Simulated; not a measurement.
All numbers below come from DFT PBE, scalar-relativistic, plane waves, PAW. Each cell gets a short relaxation within its symmetry: 420 eV, a coarse mesh through Γ, smearing of 0.2 eV, at most 16 steps to 0.08 eV/Å and 0.8 GPa. No spin polarisation. Energies are free energies per atom, good to about 0.1 eV/atom between metallic cells, end volumes are rough, and groups of ends are read at 0.1 Å.

Two trial cells of SiB5C, not yet relaxed:

Cell 1.

Space group C2/m (No. 12). a = 8.766 Å, b = 6.050 Å, c = 5.325 Å, α = 90.00°, β = 115.50°, γ = 90.00°
```tsv
atom	site	symmetry	x	y	z
Si	4i	m	0.0140	0.0000	0.6910
B	8j	1	0.1610	0.8530	0.9860
B	4i	m	0.1860	0.0000	0.2920
B	8j	1	0.4470	0.7390	0.8140
C	4i	m	0.4360	0.0000	0.5640
```

Cell 2.

Space group P4mm (No. 99). a = 3.990 Å, b = 3.990 Å, c = 4.000 Å, α = 90.00°, β = 90.00°, γ = 90.00°
```tsv
atom	site	symmetry	x	y	z
Si	1a	4mm	0.0000	0.0000	0.0000
B	1b	4mm	0.5000	0.5000	0.8000
B	4f	.m.	0.5000	0.8000	0.5000
C	1b	4mm	0.5000	0.5000	0.2000
```

Question: Compare their energies before and after the relaxation.

Answer: As given, cell 2 is lower by 0.30 eV/atom. Relaxed, cell 1 is lower by 0.28 eV/atom, so the order turns round. Cell 1 goes from C2/m at 9.1 Å³/atom to C2/m at 9.1 Å³/atom and gains 0.77 eV/atom. Cell 2 goes from P4mm at 9.1 Å³/atom to P4mm at 9.9 Å³/atom and gains 0.19 eV/atom. The closest pair in cell 1 goes from C–C at 1.54 Å to B–C at 1.56 Å. The closest pair in cell 2 goes from B–B at 1.60 Å to B–C at 1.56 Å. At the end: counting B or Si atoms around C (for each partner element, those within 1.25 times its shortest distance or 1.15 times the sum of covalent radii, where it is the nearest in units of that sum or under 1.3), cell 1 has C 3 and cell 2 has C 5. Cell 1 holds Si–Si pairs (shortest 2.20 Å) and B–B nets (shortest 1.74 Å); cell 2 holds B–B nets (shortest 1.69 Å).

Timing: of two of the runs behind this (PBE cell relaxation; inputs of 7 to 14 atoms), the shorter took 64 s of wall time and the longer 3.9 min, on one thread of Intel Xeon at 2.5 GHz (Skylake/Cascade Lake). Launch command: `dft run input.yaml --threads 1 --pin off --max-ram 2560MiB --backend cpu --events-out ev --progress --plain --runs-dir out`. The hosts were shared with other jobs. The program was a development build.
